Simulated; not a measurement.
The elements of this relaxed trial crystal are hidden behind letters.

```
lattice vectors (Å)
   3.2458    0.0000    0.0000
  -1.6229    2.8109    0.0000
   0.0000    0.0000   15.3931
fractional positions
X 0.3333 0.6667 0.0877
X 0.6667 0.3333 0.9123
X 0.3333 0.6667 0.4123
X 0.6667 0.3333 0.5877
X 0.3333 0.6667 0.7500
X 0.6667 0.3333 0.2500
Z 0.0000 0.0000 0.0000
Z 0.0000 0.0000 0.5000
```

These are results of an electronic-structure code, DFT PBE, scalar-relativistic, plane waves, PAW, not measurements. Settings of the last relaxation (8-atom cell): 420 eV, 12×12×2 k points, Gaussian smearing of 0.10 eV, no spin polarisation.

```
Space group                                : P6_3/mmc (No. 194)
Conventional cell                          : a = 3.246 Å, c = 15.393 Å
Volume per atom                            : 17.56 Å³
Density                                    : 13.04 g/cm³
Formation energy                           : −1.19 eV/atom
Gap on the 12×12×2 mesh of the 8-atom cell : 0 eV (a metal)
```

Energies are uncorrected and count from the elements' standard states at the same level.

Task: X is a d-block element of period 6 and Z is a p-block element of period 2. Which elements are they?

Result: X = Hf, Z = O, so the formula is Hf3O. Density times volume gives a mean mass of 13.04 × 17.56/1.6605 = 137.9 u per atom, and this set has 137.9 u. Among the elements that the hints allow, noble gases aside, only these give it. Hf on a site of symmetry 3m is surrounded by 3 O at 2.31 Å and 12 Hf at 3.12–3.29 Å; Hf on a site of symmetry -6m2 has 12 Hf at 3.12–3.25 Å; O has 6 Hf at 2.31 Å.

These runs have no spin–orbit coupling, which can matter for Hf. Symmetry constrained the relaxation, so the result can be a saddle point. Another cell of the same search, in R-3c, lies 134 meV/atom lower, so this cell isn't the stable form at this level.

Timing: 3 of the runs behind this (PBE cell relaxation; inputs of 8 atoms) needed 41 s to 3.8 min of wall time each, on one thread of Arm Neoverse V2. Launch command: `dft run input.yaml --threads 1 --pin off --max-ram 2560MiB --backend cpu --events-out ev --progress --plain --runs-dir out`. The hosts were shared, and the program was a development build.
